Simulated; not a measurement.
## RbCl: relaxed-ion elastic tensor

Level of theory: DFT PBE, scalar-relativistic, plane waves, PAW. Settings: 420 eV plane-wave cutoff, Γ-centred 6×6×6 mesh, fixed occupations. No spin polarisation.

Relaxed structure:
```yaml
crystal:
  lattice:
    - [4.00247, 0.00000, 0.00000]
    - [0.00000, 4.00247, 0.00000]
    - [0.00000, 0.00000, 4.00247]
  atoms:
    - { symbol: Rb, position: [0.50000, 0.50000, 0.50000] }
    - { symbol: Cl, position: [0.00000, 0.00000, 0.00000] }
```

It comes from a database structure that was distorted and then relaxed.

Question: Give the relaxed-ion elastic constants (GPa, Voigt order xx yy zz yz xz xy, on the Cartesian axes of the cell above).

Answer:
C11 = 39.2, C12 = 5.1, C13 = 5.1, C22 = 39.2, C23 = 5.1, C33 = 39.2, C44 = 4.9, C55 = 4.9, C66 = 4.9 GPa; the others vanish.

Question: Is the crystal stable against homogeneous strain?

Answer: Yes: the least eigenvalue of the tensor is 4.9 GPa.

Question: And the moduli of a polycrystal (Hill averages)?

Answer: B = 16 GPa, G = 8 GPa, E = 21 GPa, ν = 0.28.

The PBE elastic-constant run behind this (2 atoms in its input) took 11 s on one thread of Arm Neoverse V2, with a peak memory of 0.33 GiB. Command: `dft run input.yaml --threads 1 --pin off --max-ram 2048MiB --backend cpu --events-out ev --progress --plain --runs-dir out`. The host was shared, and the program was a development build.
